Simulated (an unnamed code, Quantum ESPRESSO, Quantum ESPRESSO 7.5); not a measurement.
**Band edges of black phosphorene, 1 layer under strain**

Aim: band edges, gap and stiffness of black phosphorene, 1 layer under biaxial strain.

Method: plane-wave DFT, PBE, GBRV ultrasoft pseudopotentials (geometry by the unnamed code with PAW datasets; geometry under PBE), in Quantum ESPRESSO 7.5.

**1. Set-up**

The cell holds 4 atoms: 4 P. Its edges and angles: a = 4.620 Å, b = 3.300 Å, c = 17.240 Å, α = 90.0°, β = 90.0°, γ = 90.0°. It derives from P. Vacuum lies along c.

**2. Geometry from the unnamed code**

The geometry comes first, from a plane-wave PAW code, so that the later runs on this slab share one structure.

Contents of input.yaml:

```yaml
crystal:
  lattice:
    - [4.62, 0.0, 0.0]
    - [0.0, 3.3, 0.0]
    - [0.0, 0.0, 17.24]
  atoms:
    - { symbol: P, position: [0.09, 0.0, 0.4350348028] }
    - { symbol: P, position: [0.41, 0.5, 0.4408352668] }
    - { symbol: P, position: [0.91, 0.0, 0.5649651972] }
    - { symbol: P, position: [0.59, 0.5, 0.5591647332] }
kpoints:
  mp_grid: { grid: [8, 8, 1] }
hamiltonian:
  xc: pbe
scf:
  occupations: { method: fermi_dirac, width: 0.05 }
  convergence: { dr2_threshold: 1.0e-08 }
efield:
  axis: 3
  dipole_correction: true
  ramp_position: 0.97
  ramp_width: 0.04
relax:
  f_tol: 0.01
  cell: { fix: [c, alpha, beta] }
output:
  write_potential: true
  write_density: true
  volumetric_format: npy
```

The run is started by

```
> dft run input.yaml --threads 2 --pin off --max-ram 4096MiB --backend cpu --events-out ev --progress --plain --runs-dir out
```

Numbers of over 12 decimals in the logs are rounded to 6 here.

What it wrote:

```text
Warning: relax.cell: scf.convergence.dr2_threshold = 1e-8 eV is looser than the 4e-10 eV advised for a relaxation that steers and ends on the stress (1e-10 eV for each atom of the cell: 4). What an SCF threshold leaves in a stress goes as its square root, and in the free energy as the threshold itself, and one threshold admits the most on a small cell: [figures from the program's tests cut] Set scf.convergence.dr2_threshold to 4e-10 eV or tighter. The threshold is an SCF's pass mark: one that does not reach it within its budget of iterations ends unconverged, or closes short of it on a stop that the run arms, and scf.convergence.dr2_threshold's page says what that costs each kind of run
Engine: dft, aarch64-unknown-linux-gnu
Pseudopotentials: kind: paw
Pseudopotential: P, paw, valence charge 5, recommended cutoff 420 eV (normal), P.paw
Functional definition: PBE
  parameter kappa = 0.804
  parameter beta = 0.066725
  exchange = pbe_x(kappa = kappa, mu = beta*pi^2/3)
  correlation = pbe_c(beta = beta)
Crystal: 4 atoms, lattice volume = 262.841 Å³
Basis set: ecut = 420 eV, 5205 PW (Γ), exchange–correlation on 64×48×240 points (8 copies of the dense FFT grid, shifted against one another)
Bands: 14, of which v1, the nominal top of the filled ones, is band 10 counted from 1 (9 counted from 0)
Symmetry: 2 space group operations
k-points: 25 of 64 (time reversal used)
Non-local potential: P, projectors of the file, l = 0: 2, l = 1: 2, l = 2: 2
PAW form: soft (Blöchl's): semilocal exchange-correlation on the pseudo side does not see the compensation charge
PAW one-centre angular grid: P, 110 points (default); XC on 64 Gauss nodes
Initial density: superposition of atomic densities (neutral atoms: chi_scale 0, normalization atom), corrected by the library's trained network
Initial wavefunctions: pseudopotential atomic-orbital guess
Functional: x = pbe(κ = 0.804, μ = 0.219515), c = pbe(β = 0.066725)
SCF iter   1: F=—  HF=-3022.553944 eV  |F-HF|=—  |Δ(HF+E_count)|=         —  Δρ=1.48e-3  dr2=9.23e-3  ethr=1.77e-3  p=-0.000 e·Å  D=-3.29e-4 V/Å  ΔV_dip=0.01 eV  dr2_dipole=5.60e-7  V_vac-E_F(+/−)=4.48/4.48 eV  ⟨swp⟩=9.7  Hψ=3142  notcnv=0
efield: sawtooth ramp at fractional position 0.9700 (set: `efield.ramp_position`, or a place that a band, a saddle search or an elastic batch's reference lends), width 0.0400; the density the first Hamiltonian is built on has a dipole p = -0.000 e·Å; the dipole correction subtracts the counter field D = -3.29e-4 V/Å, which shifts the + side's vacuum level by +0.01 eV against the − side's; the planar-averaged density in the ramp window peaks in size at 2.8e-5 e/Å³
preconditioner: auto → Resta (q_TF=auto, 1.776 Å⁻¹)  ε∞=2.4  [insulator: Δε(μ)=0.636 eV  Ē_g=8.704 eV  σ=0.050 eV  W_gap=1.00  n_scr=22 (ndim 8)  ℏωp=10.2 eV  f_vac=0.628  D(μ)=0.00/eV (n_scr^D=0)  ε∞_Penn≈2.4  vacuum switching on, ρ_ref=5.5e-3 e/Å³]
SCF iter   2: F=—  HF=-3022.552546 eV  |F-HF|=—  |Δ(HF+E_count)|=   1.40e-3  Δρ=6.38e-4  dr2=8.57e-4  ethr=4.62e-5  p=-0.000 e·Å  D=-4.47e-5 V/Å  ΔV_dip=0.00 eV  dr2_dipole=2.74e-7  V_vac-E_F(+/−)=4.56/4.56 eV  ⟨swp⟩=2.7  Hψ=867  notcnv=0
SCF iter   3: F=—  HF=-3022.552620 eV  |F-HF|=—  |Δ(HF+E_count)|=   7.40e-5  Δρ=2.43e-4  dr2=1.44e-4  ethr=4.29e-6  p=-0.000 e·Å  D=-1.74e-4 V/Å  ΔV_dip=0.00 eV  dr2_dipole=1.44e-6  V_vac-E_F(+/−)=4.60/4.59 eV  ⟨swp⟩=2.4  Hψ=556  notcnv=0
SCF iter   4: F=—  HF=-3022.552694 eV  |F-HF|=—  |Δ(HF+E_count)|=   7.39e-5  Δρ=5.91e-5  dr2=4.92e-5  ethr=7.21e-7  p=0.001 e·Å  D=4.38e-4 V/Å  ΔV_dip=-0.01 eV  dr2_dipole=1.27e-5  V_vac-E_F(+/−)=4.62/4.62 eV  ⟨swp⟩=2.7  Hψ=632  notcnv=0
SCF iter   5: F=—  HF=-3022.552676 eV  |F-HF|=—  |Δ(HF+E_count)|=   1.79e-5  Δρ=3.40e-5  dr2=1.49e-5  ethr=2.46e-7  p=-0.000 e·Å  D=-2.30e-4 V/Å  ΔV_dip=0.00 eV  dr2_dipole=3.80e-6  V_vac-E_F(+/−)=4.62/4.62 eV  ⟨swp⟩=2.0  Hψ=430  notcnv=0
SCF iter   6: F=—  HF=-3022.552673 eV  |F-HF|=—  |Δ(HF+E_count)|=   3.20e-6  Δρ=1.33e-5  dr2=1.08e-6  ethr=7.43e-8  p=-0.000 e·Å  D=-5.05e-5 V/Å  ΔV_dip=0.00 eV  dr2_dipole=1.67e-7  V_vac-E_F(+/−)=4.62/4.62 eV  ⟨swp⟩=2.0  Hψ=411  notcnv=0
SCF iter   7: F=—  HF=-3022.552691 eV  |F-HF|=—  |Δ(HF+E_count)|=   1.81e-5  Δρ=3.92e-6  dr2=1.08e-7  ethr=5.39e-9  p=-0.000 e·Å  D=-1.63e-5 V/Å  ΔV_dip=0.00 eV  dr2_dipole=1.78e-8  V_vac-E_F(+/−)=4.62/4.62 eV  ⟨swp⟩=2.4  Hψ=525  notcnv=0
SCF iter   8: F=-3022.552691 eV  HF=-3022.552691 eV  |F-HF|=1.42e-9  |Δ(HF+E_count)|=   2.90e-8  Δρ=9.27e-7  dr2=3.81e-9  ethr=5.00e-11  p=-0.000 e·Å  D=-3.63e-6 V/Å  ΔV_dip=0.00 eV  dr2_dipole=6.88e-10  V_vac-E_F(+/−)=4.62/4.62 eV  ⟨swp⟩=9.9  Hψ=2971  notcnv=0
SCF 1 converged in 8 iterations: F = -3022.552691 eV  dr2 = 3.81e-9
  greatest PAW one-centre occupation: 0.815 electrons in one spin orbital (limit 2), on the P atom at site 2 (counted from 0), in its partial waves of l = 0
relax step   1: F+E_penalty+E_count = -3022.55269101 eV  Δ(F+E_penalty+E_count) = +0.000e0 eV  max|allowed force component| = 1.017e0 eV/Å  Δτ_max = 0.0000 Å  P = -0.080 GPa  Ω = 262.841 Å³  fix = [c, alpha, beta]  reactions: c -0.357 GPa; beta +0.102 GPa/rad  (8 SCF iters, accepted)
Crystal: 4 atoms, lattice volume = 264.443 Å³
Basis set: ecut = 420 eV, 5233 PW (Γ), exchange–correlation on 64×48×240 points (8 copies of the dense FFT grid, shifted against one another)
Initial density: handed on by an earlier stage of this run
Initial wavefunctions: those handed on with the density
iter 1 solved again at ethr=4.26e-4 eV; its pass at ethr=3.10e-3 eV (dr2=8.52e-2 eV) is discarded
SCF iter   1: F=—  HF=-3022.591481 eV  |F-HF|=—  |Δ(HF+E_count)|=         —  Δρ=5.32e-3  dr2=8.43e-2  ethr=4.26e-4  p=-0.000 e·Å  D=-3.84e-6 V/Å  ΔV_dip=0.00 eV  dr2_dipole=9.69e-10  V_vac-E_F(+/−)=4.63/4.63 eV  ⟨swp⟩=1.7  Hψ=3501  notcnv=0
efield: sawtooth ramp at fractional position 0.9700 (set: `efield.ramp_position`, or a place that a band, a saddle search or an elastic batch's reference lends), width 0.0400; the density the first Hamiltonian is built on has a dipole p = -0.000 e·Å; the dipole correction subtracts the counter field D = -3.84e-6 V/Å, which shifts the + side's vacuum level by +0.00 eV against the − side's; the planar-averaged density in the ramp window peaks in size at 2.7e-7 e/Å³
preconditioner: auto → Resta (q_TF=auto, 1.774 Å⁻¹)  ε∞=2.4  [insulator: Δε(μ)=0.709 eV  Ē_g=8.728 eV  σ=0.050 eV  W_gap=1.00  n_scr=22 (ndim 8)  ℏωp=10.2 eV  f_vac=0.626  D(μ)=0.00/eV (n_scr^D=0)  ε∞_Penn≈2.4  vacuum switching on, ρ_ref=5.5e-3 e/Å³]
[...]
SCF iter   7: F=—  HF=-3022.650492 eV  |F-HF|=—  |Δ(HF+E_count)|=   3.35e-8  Δρ=1.82e-6  dr2=3.19e-8  ethr=7.42e-10  p=0.000 e·Å  D=1.10e-5 V/Å  ΔV_dip=-0.00 eV  dr2_dipole=7.61e-9  V_vac-E_F(+/−)=4.59/4.59 eV  ⟨swp⟩=2.4  Hψ=597  notcnv=0
SCF iter   8: F=—  HF=-3022.650492 eV  |F-HF|=—  |Δ(HF+E_count)|=   6.31e-9  Δρ=1.26e-6  dr2=3.01e-8  ethr=5.00e-11  p=-0.000 e·Å  D=-1.17e-5 V/Å  ΔV_dip=0.00 eV  dr2_dipole=8.24e-9  V_vac-E_F(+/−)=4.59/4.59 eV  ⟨swp⟩=10.3  Hψ=2447  notcnv=0
SCF iter   9: F=-3022.650492 eV  HF=-3022.650492 eV  |F-HF|=6.89e-9  |Δ(HF+E_count)|=   2.37e-9  Δρ=5.75e-7  dr2=6.08e-9  ethr=5.00e-11  p=-0.000 e·Å  D=-5.29e-6 V/Å  ΔV_dip=0.00 eV  dr2_dipole=1.68e-9  V_vac-E_F(+/−)=4.59/4.59 eV  ⟨swp⟩=8.0  Hψ=2330  notcnv=0
SCF 3 converged in 9 iterations: F = -3022.650492 eV  dr2 = 6.08e-9
  greatest PAW one-centre occupation: 0.810 electrons in one spin orbital (limit 2), on the P atom at site 0 (counted from 0), in its partial waves of l = 0
relax step   3: F+E_penalty+E_count = -3022.65049213 eV  Δ(F+E_penalty+E_count) = -8.640e-2 eV  max|allowed force component| = 1.370e-1 eV/Å  Δτ_max = 0.0773 Å  P = +0.007 GPa  Ω = 263.399 Å³  energy of the carried Pulay correction = -2.102e-5 eV  fix = [c, alpha, beta]  reactions: c -0.047 GPa; beta -0.206 GPa/rad  (9 SCF iters, accepted)
[...]
relax step   4: F+E_penalty+E_count = -3022.65448607 eV  Δ(F+E_penalty+E_count) = -3.994e-3 eV  max|allowed force component| = 5.770e-3 eV/Å  Δτ_max = 0.0176 Å  P = +0.006 GPa  Ω = 263.538 Å³  energy of the carried Pulay correction = -2.625e-5 eV  fix = [c, alpha, beta]  reactions: c +0.003 GPa; beta +0.003 GPa/rad  (7 SCF iters, accepted)
Initial wavefunctions: pseudopotential atomic-orbital guess (no wavefunctions were taken with the density)
iter 1 solved again at ethr=2.07e-6 eV; its pass at ethr=3.10e-3 eV (dr2=4.14e-4 eV) is discarded
SCF iter   1: F=—  HF=-3022.654503 eV  |F-HF|=—  |Δ(HF+E_count)|=         —  Δρ=1.60e-6  dr2=1.74e-9  ethr=2.07e-6  p=0.000 e·Å  D=1.22e-6 V/Å  ΔV_dip=-0.00 eV  dr2_dipole=1.43e-10  V_vac-E_F(+/−)=4.59/4.59 eV  ⟨swp⟩=3.3  Hψ=4180  notcnv=0
efield: sawtooth ramp at fractional position 0.9700 (set: `efield.ramp_position`, or a place that a band, a saddle search or an elastic batch's reference lends), width 0.0400; the density the first Hamiltonian is built on has a dipole p = 0.000 e·Å; the dipole correction subtracts the counter field D = 1.22e-6 V/Å, which shifts the + side's vacuum level by -0.00 eV against the − side's; the planar-averaged density in the ramp window peaks in size at 1.3e-7 e/Å³
eigensolver tolerance schedule: the retry pair's looser diagonalisation over-reported the residual by 237643.80 of it (diagonalisation noise at an unbounded share of the residual, at the tolerance the schedule requests for it); recorded, not acted on — ethr = c·dr2/N_el stays at c = 1.0e-1
preconditioner: auto → Resta (q_TF=auto, 1.775 Å⁻¹)  ε∞=2.4  [insulator: Δε(μ)=0.901 eV  Ē_g=8.754 eV  σ=0.050 eV  W_gap=1.00  n_scr=22 (ndim 8)  ℏωp=10.2 eV  f_vac=0.626  D(μ)=0.00/eV (n_scr^D=0)  ε∞_Penn≈2.4  vacuum switching on, ρ_ref=5.6e-3 e/Å³]
SCF iter   2: F=—  HF=-3022.654516 eV  |F-HF|=—  |Δ(HF+E_count)|=   1.24e-5  Δρ=1.01e-6  dr2=2.12e-9  ethr=8.71e-12  p=-0.000 e·Å  D=-1.85e-6 V/Å  ΔV_dip=0.00 eV  dr2_dipole=1.70e-10  V_vac-E_F(+/−)=4.59/4.59 eV  ⟨swp⟩=15.4  Hψ=3657  notcnv=0
SCF iter   3: F=-3022.654516 eV  HF=-3022.654516 eV  |F-HF|=3.52e-7  |Δ(HF+E_count)|=   2.75e-7  Δρ=6.58e-7  dr2=4.22e-10  ethr=8.71e-12  p=0.000 e·Å  D=3.33e-7 V/Å  ΔV_dip=-0.00 eV  dr2_dipole=1.21e-11  V_vac-E_F(+/−)=4.59/4.59 eV  ⟨swp⟩=7.0  Hψ=2250  notcnv=0
SCF 5 converged in 3 iterations: F = -3022.654516 eV  dr2 = 4.22e-10
relax step   5: F+E_penalty+E_count = -3022.65451626 eV  Δ(F+E_penalty+E_count) = -3.019e-5 eV  max|allowed force component| = 5.764e-3 eV/Å  Δτ_max = 0.0000 Å  P = +0.006 GPa  Ω = 263.538 Å³  fix = [c, alpha, beta]  reactions: c +0.003 GPa; beta +0.003 GPa/rad  stress off target by 1.43e-2 GPa on what of the cell is left free  SCF on the basis re-selected at this cell (its energy is not comparable with the rows above)  (3 SCF iters)
basis re-selected at this cell: Δ(F+E_penalty+E_count) = -3.019e-5 eV, ΔP = +0.000 GPa vs the last step (what re-selecting the basis moved, of the pressure what is left beyond the Pulay correction that the steps carried, after the strain that the cell walked since its last selection, with what the two solves' SCF thresholds leave and, on support functions, any second-order correction that the steps lacked; it is no m [...]
WARN: The input density's exchange-correlation potential varies sharply where the density is thin. Do not read a vacuum level from v_tot or v_xc, or from such a field of the output density. On a cell that repeats whose density bears no net charge and no dipole along the vacuum's axis use v_es (v_loc + v_h of the components); under efield.dipole_correction with no amplitude use v_es + v_field, which holds any external [...]
SCF converged after 3 iterations
Free energy (F): -3022.654516 eV
Harris-Foulkes:  -3022.654516 eV  (|F-HF|=3.52e-7)
Internal energy: -3022.654511 eV  (E = F + TS)
E sigma→0 (E₀):  -3022.654514 eV
Entropy (-TS):   -0.000005 eV (-0.001 meV/atom)
Fermi energy:    -1.081815 eV
Dipole field:    D = -0.000004 V/Å  (p = -0.000005 e·Å, saw-weighted, corrected)
Work function:   Φ+ = 4.5876 eV   Φ− = 4.5875 eV
Levels:          The Fermi level and band energies are counted from a zero that moves with the ramp; work functions are not
--- Per-component energies (eV) ---
  E_band       = -153.274110
  E_kinetic    = 278.567050
  E_local      = -4187.413635  (includes V_loc(G=0)·N_el)
  E_nonlocal   = 135.534908
  E_hartree    = 1945.379902
  E_xc         = -244.210428
  E_vxc        = -240.625473  (∫ρ·V_xc dr)
  E_paw        = -2277.292850  (= ΣΔE_a)
  E_vpaw       = -30.096443  (= ΣTr[D̂ρ^β])
  E_aug_tail   = 0.000013  (compensation charges beyond the density's cutoff)
  E_efield     = 0.000000  (sawtooth field / dipole correction)
  E_vefield    = 0.000013  (∫n·V_field dr)
  E_ewald      = 1326.780530
  E_smearing   = -0.000005  (= −TS)
  E_closure    = -0.000000  (closes the sum)
  Σ components = -3022.654516   (vs F -3022.654516, Δ=0.00e0)
--- Forces (eV/Å), atoms counted from 1 ---
  atom   1  P     -0.00333479    -0.00000000    -0.00162278
  atom   2  P      0.00576361     0.00000000    -0.00072683
  atom   3  P      0.00331931     0.00000000     0.00162369
  atom   4  P     -0.00574806    -0.00000000     0.00072787
  max |Σ_I F_I| component: 1.93e-6 eV/Å
--- Stress (GPa, compression-positive) ---
        0.001882      -0.000000      -0.003107
       -0.000000       0.014312       0.000000
       -0.003107       0.000000       0.002970
  P = ⅓ Tr σ = 0.0064 GPa (0.064 kbar)
--- Band table (eV; the first three rows and the last of 25) ---
  k-point 0: bands = [... 6 lower, -4.8536, -3.2832, -3.1864, -1.5441, -0.6431, 0.0926, 1.1080, 1.7521]
  k-point 1: bands = [... 6 lower, -5.7689, -4.1660, -3.1218, -1.5944, -0.4709, 0.8630, 1.5264, 2.3496]
  k-point 2: bands = [... 6 lower, -5.3861, -4.6422, -3.1339, -1.9559, -0.2672, 0.0144, 1.8231, 1.9539]
  k-point 24: bands = [... 6 lower, -6.0857, -6.0852, -2.6415, -2.6405, 0.8286, 0.8305, 2.2551, 2.2556]
--- Relaxed structure (4 steps of the walk, 4 accepted, 1 SCFs on fresh bases) ---
  F+E_penalty+E_count = -3022.65451626 eV   max|allowed force component| = 5.764e-3 eV/Å   (the final SCF, on the basis selected at the relaxed cell)
  cell:  # Å, volume = 263.5375 Å³
    - [4.629155, 0.0, 0]
    - [0.0, 3.302201, 0.0]
    - [0, 0.0, 17.24]
  atoms:
    - { symbol: P, position: [0.089019, 0.0, 0.438905] }
    - { symbol: P, position: [0.410887, 0.500000, 0.438903] }
    - { symbol: P, position: [0.910981, 0.0, 0.561095] }
    - { symbol: P, position: [0.589113, 0.500000, 0.561097] }
```

The job ended after 23 s (2 threads of Arm Neoverse V1, shared host; peak memory 0.43 GiB; 45 s of CPU time).

Relaxation path:

| step | energy less that of the first step (eV) | largest force component (eV/Å) | pressure (GPa) | volume (Å³) |
| --- | --- | --- | --- | --- |
| 1 | 0.0000 | 1.0166 | -0.08 | 262.84 |
| 2 | -0.0114 | 0.5665 | -0.06 | 264.44 |
| 3 | -0.0978 | 0.1370 | 0.01 | 263.40 |
| 4 | -0.1018 | 0.0058 | 0.01 | 263.54 |
| 5* | -0.1018 | 0.0058 | 0.01 | 263.54 |

Relaxation steps marked * repeat the geometry before them on a plane-wave basis chosen anew for their cell, so energy and pressure can jump there.

Forces are held to the 2 operations that the run works with; a distortion that breaks them can't arise in this run.

| cell as run | before | after | change |
| --- | --- | --- | --- |
| a (Å) | 4.620 | 4.629 | +0.2 % |
| b (Å) | 3.300 | 3.302 | +0.1 % |

The atoms that moved most (Å, along periodic axes as changes of fractional coordinates times the final cell, across vacuum about the mean position):

| atom | dx | dy | dz | length |
| --- | --- | --- | --- | --- |
| P3 | 0.005 | 0.000 | -0.067 | 0.067 |
| P1 | -0.005 | 0.000 | 0.067 | 0.067 |
| P4 | -0.004 | 0.000 | 0.033 | 0.034 |
| P2 | 0.004 | 0.000 | -0.033 | 0.034 |

Final coordinates:

```xyz
4
Lattice="4.6292 0.0000 0.0000 0.0000 3.3022 0.0000 0.0000 0.0000 17.2400" Properties=species:S:1:pos:R:3
P     0.4121    0.0000    7.5667
P     1.9021    1.6511    7.5667
P     4.2171    0.0000    9.6733
P     2.7271    1.6511    9.6733
```

Read from the output:

* free energy: -3022.6545 eV
* Fermi energy: -1.082 eV
* gap by band count: 0.9010 eV
* symmetry operations: 2
* dipole along the normal: -5.45e-6 e·Å
* vacuum level at the upper face over a Fermi level inside the gap: 4.588 eV
* vacuum level at the lower face over a Fermi level inside the gap: 4.588 eV

(Part 1 of 2 ends here.)

[Logs are printed without paths, hosts, clocks, repeated set-up lines and the standing remarks that a program may print on its own settings, such as how far it seeks lower states.]

[Hosts, paths, dates, database ids (printed as entryN), source tags and the programs' standing remarks are cut or masked in the printed files.]

[Maps of the electrostatic potential energy from the unnamed code leave out the sawtooth potential of an applied field or a dipole correction, so their vacuum need not be flat; planar profiles and work functions include it.]
